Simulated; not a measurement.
The guess for In3B2H3 was made by a generator: random cell by space group and Wyckoff sites (Cmmm, No. 65). Its size is a rough estimate.

```cif
data_structure
_symmetry_space_group_name_H-M 'Cmmm'
_symmetry_Int_Tables_number 65
_cell_length_a 6.9041
_cell_length_b 7.0216
_cell_length_c 4.7511
_cell_angle_alpha 90.000
_cell_angle_beta 90.000
_cell_angle_gamma 90.000
_cell_volume 230.33
loop_
_atom_site_label
_atom_site_type_symbol
_atom_site_symmetry_multiplicity
_atom_site_Wyckoff_symbol
_atom_site_fract_x
_atom_site_fract_y
_atom_site_fract_z
_atom_site_occupancy
In1 In 4 j 0.50000 0.78741 0.50000 1
In2 In 2 b 0.50000 0.00000 0.00000 1
B1 B 4 g 0.27374 0.00000 0.00000 1
H1 H 4 h 0.38197 0.00000 0.50000 1
H2 H 2 c 0.50000 0.00000 0.50000 1
```

Theory: DFT PBE, scalar-relativistic, plane waves, PAW. Cutoff 420 eV, Gaussian smearing, Γ-centred meshes. Cell and atoms relax first on a coarse mesh, the cell is then made exact in the group found at 0.06 to 0.08 Å, and last on a converged mesh; the steps can't lower the symmetry of their start. No spin polarisation.

A guess keeps its type if space group and coordination stay and the shape of the cell changes little (axis ratios within about 15 %, angles within 6°); the volume may change.

Question: Does it keep its structure type, or change into something else?

Answer: It doesn't keep its type. The symmetry stays Cmmm (No. 65). The volume per atom grows by 14.6 %, from 14.4 to 16.5 Å³. The shortest distance goes from 0.81 Å (H–H) to 1.01 Å (H–H). Counting neighbours within 15 % of an atom's shortest distance, the start has B 1, H 1/2, In 2/3 and the end B 1, H 1/2, In 2/4. In detail, at the end In on a site of symmetry m2m has 2 H at 2.46 Å and 4 B at 3.00 Å; B has 1 B at 1.51 Å and 1 In at 2.13 Å; H on a site of symmetry 2mm is surrounded by 1 H at 1.01 Å, 1 H at 2.02 Å, 2 In at 2.46 Å and 2 In at 2.63 Å; 2 more sites not described.

```cif
data_structure
_symmetry_space_group_name_H-M 'P 1'
_symmetry_Int_Tables_number 1
_cell_length_a 5.5144
_cell_length_b 5.5144
_cell_length_c 4.8619
_cell_angle_alpha 90.000
_cell_angle_beta 90.000
_cell_angle_gamma 116.749
_cell_volume 132.02
loop_
_atom_site_label
_atom_site_type_symbol
_atom_site_fract_x
_atom_site_fract_y
_atom_site_fract_z
_atom_site_occupancy
In1 In 0.83077 0.16923 0.50000 1
In2 In 0.16923 0.83077 0.50000 1
In3 In 0.50000 0.50000 0.00000 1
B1 B 0.13086 0.13086 0.00000 1
B2 B 0.86914 0.86914 0.00000 1
H1 H 0.32529 0.32529 0.50000 1
H2 H 0.67471 0.67471 0.50000 1
H3 H 0.50000 0.50000 0.50000 1
```

Formation energies are uncorrected and refer to the elements' standard structures at the same level (H₂ as a molecule).

Question: At what energy does it end?

Answer: +0.71 eV/atom. The separate elements lie lower, so it is unstable against them.

The last run used a 6×6×8 mesh (in the run's order of axes) for its 8-atom cell and Gaussian smearing of 0.10 eV. With hydrogen, zero-point motion can shift formation energies by some tens of meV/atom. Symmetry constrained the relaxation, so the result can be a saddle point. Another cell of the same search, in P1, lies 0.56 eV/atom lower, so this cell isn't the stable form at this level.

In counts of neighbours, a slash parts the counts of unlike sites.

Cost: 3 of the runs behind this (PBE cell relaxation; inputs of 8 atoms) took 55 s to 7 min of wall time each, on 1 to 4 threads of Intel Xeon at 2.7 GHz. Launch command of the longest: `dft run input.yaml --threads 4 --pin off --max-ram 10240MiB --backend cpu --events-out ev --progress --plain --runs-dir out`. The hosts were shared with other jobs. The program was a development build.
